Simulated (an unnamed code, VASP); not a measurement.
## Li4F: VASP beside the unnamed code

```
Li F
1.0
     3.50891    0.00000    0.00000
    -1.75446    3.03881    0.00000
     0.00000    0.00000    3.51475
Li F
4 1
Cartesian
  0.0000 2.0259 0.5279
  0.0000 2.0259 2.9868
  1.7545 1.0129 2.9868
  1.7545 1.0129 0.5279
  0.0000 0.0000 1.7574
```

Alike in both runs: task relaxation of cell and atoms; functional PBE; k mesh 6 × 6 × 6; occupations gaussian, width 0.1 eV; no spin polarisation.

|  | VASP | unnamed code |
| --- | --- | --- |
| version | VASP 6.6.1 | unnamed code |
| potentials or method | VASP PAW PBE potentials, release 64 (Li_sv, F) | scalar-relativistic, plane waves, PAW |
| plane-wave cutoff (eV) | 600 | 420 |
| valence electrons in the cell | 19 | 19 |

```csv
,VASP,unnamed code,unnamed code less VASP
"gap on the k mesh at the Fermi level, each at its own relaxed structure (eV)",none,none,-
relaxed volume (Å³/atom),13.04,17.82,+4.781
relaxed cell length with the largest relative difference (Å),4.769,5.611,+0.8424
energy change over the relaxation (meV/atom),-2648,-2612,+35.6
```

A gap of «none» marks a metal or a gap that the smearing closes. One of these differences is far larger than is usual between the two programs; its cause wasn't traced.

Caveats: the cutoff is under 1.25 times the usual one of these potentials, so pressure, stress and relaxed cells hold a basis-set (Pulay) error (VASP); the volume moved by over 15 % (VASP); an odd number of electrons without spin polarisation forces a metal; a magnetic or distorted state may lie lower.

How long it took:

- unnamed code: 31 s of wall time on 1 thread of an Arm Neoverse V1, started by `dft run input.yaml --threads 1 --pin off --max-ram 2560MiB --backend cpu --events-out ev --progress --plain --runs-dir out`.

Each time is that of a single run on a shared host, so it is rough. The unnamed code's time covers its whole relaxation, of 19 steps. The unnamed code was a development build. These times show the scale of the cost.
